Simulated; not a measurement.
Put Si4Ge2Ir in P3m1 (No. 156): Si on 1b, 1b, 1a and 1a; Ge on 1c and 1b; Ir on 1a. A trial structure of Si4Ge2Ir was built thus: species swapped into a database cell of ZnIn2S4, with Ir on the Zn sites, Ge on the In sites and Si on the S sites.

All numbers below come from DFT PBE, scalar-relativistic, plane waves, PAW. Cutoff 420 eV, Γ-centred mesh, Gaussian smearing, no spin polarisation.

The zero of energy is the elements' standard structures at the same level; no fitted shifts are applied.

Task: Give the relaxed lattice parameters and positions.

Result:

Space group P3m1 (No. 156). a = 3.927 Å, b = 3.927 Å, c = 10.688 Å, α = 90.00°, β = 90.00°, γ = 120.00°
```tsv
atom	site	symmetry	x	y	z
Si	1b	3m.	0.3333	0.6667	0.7378
Si	1b	3m.	0.3333	0.6667	0.2774
Si	1a	3m.	0.0000	0.0000	0.5145
Si	1a	3m.	0.0000	0.0000	0.9653
Ge	1c	3m.	0.6667	0.3333	0.3868
Ge	1b	3m.	0.3333	0.6667	0.0513
Ir	1a	3m.	0.0000	0.0000	0.7350
```

Si on its first site has 3 Ir at 2.27 Å; Si on its second site is surrounded by 4 Ge at 2.42–2.55 Å; Ge on its first site is surrounded by 6 Si at 2.55–2.65 Å; Ir has 5 Si at 2.27–2.46 Å; 3 more sites not described. Another local minimum with the same sites may exist.

Task: And its energy and gap?

Result: The energy over the elements is +0.11 eV/atom. The gap on the 12×12×4 mesh of the 7-atom cell is 0 eV (a metal). It can't be a ground state, since the elements alone are lower.

The last run used Gaussian smearing of 0.10 eV. These runs have no spin–orbit coupling, which can matter for Ir. Symmetry constrained the relaxation, so the result can be a saddle point. Another cell of the same search, in P4/mmm, lies 130 meV/atom lower, so this cell isn't the stable form at this level.

Wall time of the runs with 7 atoms in the input, where recorded: PBE single point, 31 s; PBE cell relaxation (3 runs), 60 s to 5.3 min each. They ran on one thread of Intel Xeon Platinum 8259CL (Skylake/Cascade Lake). Launch command: `dft run input.yaml --threads 1 --pin off --max-ram 2560MiB --backend cpu --events-out ev --progress --plain --runs-dir out`. This isn't a like-for-like benchmark. The hosts were shared with other jobs. The program was a development build.
